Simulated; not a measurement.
All numbers below come from DFT PBE, scalar-relativistic, plane waves, PAW. Several structures of Sr2NiS3 were relaxed, and the powder pattern of one of them was computed from 10° to 70° in 2θ (λ = 1.5406 Å; lines under 1 % are left out).

Cu Kα1 powder pattern (kinematic, no thermal factors).
| 2θ (°) | relative intensity |
| --- | --- |
| 17.68 | 13 |
| 22.73 | 2 |
| 24.42 | 41 |
| 26.66 | 47 |
| 28.95 | 32 |
| 32.36 | 100 |
| 35.31 | 23 |
| 35.81 | 4 |
| 37.12 | 8 |
| 42.41 | 51 |
| 42.83 | 17 |
| 45.20 | 2 |
| 46.42 | 35 |
| 49.03 | 7 |
| 50.05 | 3 |
| 51.17 | 10 |
| 53.14 | 11 |
| 54.34 | 24 |
| 55.64 | 10 |
| 56.68 | 4 |
| 59.64 | 10 |
| 59.98 | 4 |
| 60.19 | 16 |
| 65.00 | 10 |
| 65.09 | 1 |
| 65.20 | 2 |
| 66.80 | 3 |
| 67.75 | 11 |
| 69.91 | 3 |

**Question.** Which structure gives it?
A. Space group P4mm (No. 99), tetragonal, a = 3.909 Å, c = 10.023 Å. Around Sr on its first site lie 5 S at 2.82–2.94 Å and 1 S at 3.25 Å; Ni has 1 S at 2.21 Å, 4 S at 2.81 Å and 1 Sr at 3.42 Å; S on its first site is surrounded by 5 Sr at 2.92–2.94 Å; 3 more sites not described.
B. Space group Cmmm (No. 65), orthorhombic, a = 4.157 Å, b = 15.831 Å, c = 4.382 Å. Sr has 6 S at 2.97–3.03 Å; around Ni lie 2 S at 2.19 Å and 2 S at 2.35 Å; S on a site of symmetry m2m has 1 Ni at 2.35 Å and 4 Sr at 3.03 Å; 1 more site not described.
C. Space group P4/mmm (No. 123), tetragonal, a = 4.358 Å, c = 7.641 Å. Around Sr lie 4 S at 3.00 Å, 1 Sr at 3.53 Å and 4 S at 3.55 Å; Ni is surrounded by 4 S at 2.18 Å, 8 Sr at 3.70 Å and 2 S at 3.82 Å; S on a site of symmetry mmm has 2 Ni at 2.18 Å and 4 Sr at 3.00 Å; 1 more site not described.

**Answer.** A. Its strongest line, at 2θ = 32.36°, has d = λ/(2 sin θ) = 2.764 Å and is the (1 1 0) reflection of the conventional P4mm cell with a = 3.909 Å, c = 10.023 Å. The others have their strongest lines at 30.1° (B); 31.1° (C).

The cells needn't be stable.
